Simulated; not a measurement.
Orbital-resolved density of states of Te₂Ru

```
CELL_PARAMETERS angstrom
0.00000 3.26781 3.26781
3.26781 0.00000 3.26781
3.26781 3.26781 0.00000
ATOMIC_POSITIONS crystal
Ru 0.00000 0.00000 0.00000
Te 0.25000 0.25000 0.25000
Te 0.75000 0.75000 0.75000
```

Atoms are numbered in the order listed.

The cell was built from the fluorite type and relaxed in the same program, and has space group Fm-3m; it needn't be a known or the stable phase.

Spin–orbit coupling is left out, though it moves levels of the heavy atoms by tenths of an eV or more.

All numbers below come from an electronic-structure code, DFT, PBE, all-electron LAPW, scalar-relativistic.

Settings: a Γ-centred 10×10×10 k mesh, Fermi–Dirac smearing of 0.03 eV, basis error target 1 meV/atom, no spin polarisation.

States per eV for one atom of each kind, in 0.4 eV bins named by their centres, from the Fermi level, projected on a minimal set of Löwdin-orthogonalised atomic shells; orbitals are real harmonics on the Cartesian axes, equal curves share a column, and empty bins are left out, as is all above 4.7 eV, near the top of the computed bands.

Ru1 4d:

```
# E all dz2=dx2-y2 dxz=dyz=dxy
-13.1 0.01 0.00 0.00
-12.7 0.03 0.00 0.01
-12.3 0.05 0.00 0.02
-11.9 0.09 0.00 0.03
-11.5 0.12 0.00 0.04
-11.1 0.07 0.00 0.02
-10.7 0.04 0.00 0.01
-10.3 0.02 0.00 0.01
-9.9 0.01 0.00 0.00
-7.1 0.02 0.01 0.00
-6.7 0.05 0.02 0.00
-6.3 0.08 0.03 0.01
-5.9 0.18 0.05 0.03
-5.5 0.71 0.07 0.19
-5.1 0.68 0.05 0.19
-4.7 0.55 0.05 0.15
-4.3 0.57 0.05 0.15
-3.9 0.23 0.04 0.05
-3.5 0.52 0.04 0.15
-3.1 0.92 0.12 0.23
-2.7 1.92 0.14 0.55
-2.3 1.59 0.19 0.40
-1.9 1.96 0.66 0.21
-1.5 5.08 2.04 0.33
-1.1 1.88 0.73 0.14
-0.7 0.88 0.22 0.15
-0.3 0.62 0.05 0.17
0.1 0.61 0.03 0.18
0.5 0.91 0.06 0.27
0.9 0.36 0.01 0.11
1.3 0.68 0.02 0.21
1.7 1.92 0.12 0.56
2.1 0.42 0.02 0.13
2.5 0.24 0.02 0.07
2.9 0.24 0.03 0.06
3.3 0.14 0.02 0.03
3.7 0.07 0.02 0.01
4.1 0.05 0.01 0.01
4.5 0.03 0.00 0.01
```

Te2 5p:

```
# E all pz=px=py
-13.9 0.01 0.00
-13.5 0.02 0.01
-13.1 0.03 0.01
-12.7 0.06 0.02
-12.3 0.05 0.02
-11.9 0.08 0.03
-11.5 0.06 0.02
-11.1 0.03 0.01
-10.7 0.02 0.01
-10.3 0.01 0.00
-7.1 0.09 0.03
-6.7 0.27 0.09
-6.3 0.37 0.12
-5.9 0.60 0.20
-5.5 1.38 0.46
-5.1 1.05 0.35
-4.7 0.71 0.24
-4.3 0.65 0.22
-3.9 0.29 0.10
-3.5 0.40 0.13
-3.1 0.60 0.20
-2.7 0.67 0.22
-2.3 0.64 0.21
-1.9 0.29 0.10
-1.5 0.40 0.13
-1.1 0.41 0.14
-0.7 0.34 0.11
-0.3 0.20 0.07
0.1 0.15 0.05
0.5 0.39 0.13
0.9 0.26 0.09
1.3 0.45 0.15
1.7 1.60 0.53
2.1 0.64 0.21
2.5 0.37 0.12
2.9 0.39 0.13
3.3 0.20 0.07
3.7 0.08 0.03
4.1 0.08 0.03
4.5 0.05 0.02
```

Ru1 5s:

```
# E all
-13.9 0.11
-13.5 0.13
-13.1 0.12
-12.7 0.11
-12.3 0.05
-11.9 0.01
-7.1 0.03
-6.7 0.09
-6.3 0.09
-5.9 0.07
-5.5 0.08
-5.1 0.07
-4.7 0.04
-4.3 0.07
-3.9 0.04
-3.5 0.01
-3.1 0.03
-2.7 0.05
-2.3 0.03
-1.9 0.04
-1.5 0.10
-1.1 0.03
-0.7 0.01
0.1 0.01
2.1 0.02
2.5 0.06
2.9 0.15
3.3 0.22
3.7 0.26
4.1 0.39
4.5 0.24
```

Te2 5s:

```
# E all
-13.9 0.13
-13.5 0.22
-13.1 0.34
-12.7 0.59
-12.3 0.66
-11.9 0.73
-11.5 0.64
-11.1 0.36
-10.7 0.20
-10.3 0.11
-9.9 0.06
-9.5 0.02
-6.7 0.01
-6.3 0.01
-5.9 0.02
-5.5 0.03
-5.1 0.03
-4.7 0.02
-4.3 0.04
-3.9 0.03
-3.5 0.01
-3.1 0.03
-2.7 0.04
-2.3 0.05
-1.9 0.04
-1.5 0.05
-1.1 0.04
-0.7 0.05
-0.3 0.05
0.1 0.06
0.5 0.08
0.9 0.03
1.3 0.01
1.7 0.01
2.1 0.01
2.5 0.01
2.9 0.01
3.3 0.01
3.7 0.01
4.1 0.01
4.5 0.01
```

The run behind this (3 atoms in its input) took 56 s (wall time) on one thread (processor not recorded). Launch command: `dft run input.yaml --threads 1 --pin off --max-ram 3072MiB --backend cpu --events-out ev --progress --plain --runs-dir out`. The program was a development build.
